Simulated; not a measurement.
Equation of state of cobalt, simple cubic

All numbers below come from DFT, PBE, plane waves (420 eV) with PAW, scalar-relativistic.

The cell is scaled uniformly from the relaxed one, with fractional coordinates and shape fixed. Energies are extrapolated to zero smearing, pressures are those at the given smearing. Magnetic state: ferromagnetic.

| V (Å³/atom) | E − E₀ (meV/atom) | P (GPa) | sphere moment (μB) |
| --- | --- | --- | --- |
| 11.277 | 94.1 | 22.06 | 1.61 |
| 11.790 | 39.1 | 12.93 | 1.71 |
| 12.302 | 9.5 | 5.87 | 1.82 |
| 12.815 | -0.2 | 0.01 | 1.90 |
| 13.327 | 8.6 | -5.28 | 1.93 |
| 13.840 | 32.9 | -9.58 | 1.95 |
| 14.353 | 69.5 | -13.02 | 1.98 |

(1) Fit a third-order Birch-Murnaghan equation.

Answers

(1) V₀ = 12.81 Å³/atom, B₀ = 140 GPa, B₀′ = 3.0.

Cost: 7 timed runs behind this (PBE equation of state) took 16 to 24 s of wall time each (median 19 s), on one thread (processor not recorded). The program was a development build.
